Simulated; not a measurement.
## RbSiH2: reading a single point

```xyz
16
Lattice="7.3150 -0.0012 -0.0069 -0.0007 4.3529 -0.0028 -0.0088 -0.0059 9.2757" Properties=species:S:1:pos:R:3 pbc="T T T"
Rb    2.8246    1.1381    1.5503
Rb    0.7657    3.1756    6.2449
Rb    6.5083    1.0759    3.0037
Rb    4.4634    3.3144    7.7213
Si    3.2061    1.1182    4.8755
Si    0.4119    3.2827    0.3060
Si    6.8017    1.0702    8.8843
Si    4.1604    3.2683    4.3999
H     1.5160    1.0708    4.5281
H     2.0514    3.3118    9.1171
H     5.1858    0.9771    0.2068
H     5.7099    3.2675    4.8249
H     0.8467    3.2788    1.8634
H     2.9326    1.0383    6.4390
H     4.3949    3.2844    2.7348
H     6.6405    1.0712    7.2343
```

The numbers come from plane-wave PAW DFT: PBEsol, no spin polarisation, 420 eV, 3×4×2 (shifted by 0, 0, 0.5 steps) k points, fermi-dirac occupations (width 0.1 eV). Nothing was relaxed.

Task: Which atom feels the largest force, and which way?

Result: The largest is on H11: 1.21 eV/Å, components (1.02, 0.10, -0.64). It makes 12° with the line to a nearest neighbour, Si7 at 1.73 Å, pointing towards it.

Task: Is it stable against the elements?

Result: 0.08 eV an atom against the elements' usual phases (free molecules for gases, crystals otherwise, with no correction for O₂ or N₂), so at this geometry it isn't bound against them. Relaxing would lower it.

Task: Is there a gap?

Result: It is a metal, with about 7.6 states/eV a cell as the mean within 0.25 eV of the Fermi level, mostly Si p (32 %), H s (21 %) and Rb s (20 %).

Task: What does the stress say?

Result: The pressure is -1.3 GPa (compression positive), so with the atoms held at these fractions the cell would first shrink; the forces are large, so a full relaxation may end otherwise. The principal stresses -2.5, -1.0, -0.3 GPa differ, so its shape would change too.

Origin: a known structure type with other elements, at an estimated volume, so it need not be a known compound. Caveats: the k mesh is coarse if the cell is a metal.

The run behind this (16 atoms in its input) needed 21 s (wall time) on one thread (processor not recorded). The program was a development build.
